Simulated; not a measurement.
**Kick test of a cell of TiSe**

The structure comes from a generated guess, relaxed at this level; another structure or a mixture of phases may lie lower.

These are results of an electronic-structure code, DFT PBE, scalar-relativistic, plane waves, PAW, not measurements. Plane waves to 420 eV, a k mesh through Γ of 18×18×18 on the computed 2-atom cell and Gaussian smearing (0.10 eV); no spin polarisation.

The cell below (2 atoms, space group Pm-3m (No. 221)) is relaxed within its symmetry.

```
Ti Se
1.0
     3.20359    0.00000    0.00000
     0.00000    3.20359    0.00000
     0.00000    0.00000    3.20359
Ti Se
1 1
Direct
  0.00000 0.00000 0.00000
  0.50000 0.50000 0.50000
```

For the test a repeat of it with 8 atoms (edges 3.20, 6.41, 6.41 Å) was strained at random (σ = 1.5 % a component), the atoms were moved at random (σ = 0.10 Å), and all was relaxed again on a coarse 6×4×4 mesh (in the run’s order of axes) with 0.20 eV smearing, with no symmetry imposed.

Q: Does it come back?

A: It returns, within 1 meV/atom of the unmoved cell on that mesh and with the same symmetry when read at 0.1 Å. So it is stable against the distortions that fit this cell and that this random move excites. Modes that don't fit the cell aren't tested.

Wall time of the runs, where recorded: PBE single point (8 atoms), 14 s; PBE cell relaxation (2 runs, 2 to 8 atoms), 33 s to 5.4 min each. They ran on one thread of Arm Neoverse V1. Each time covers all that its run computed. The hosts were shared, and the program was a development build.
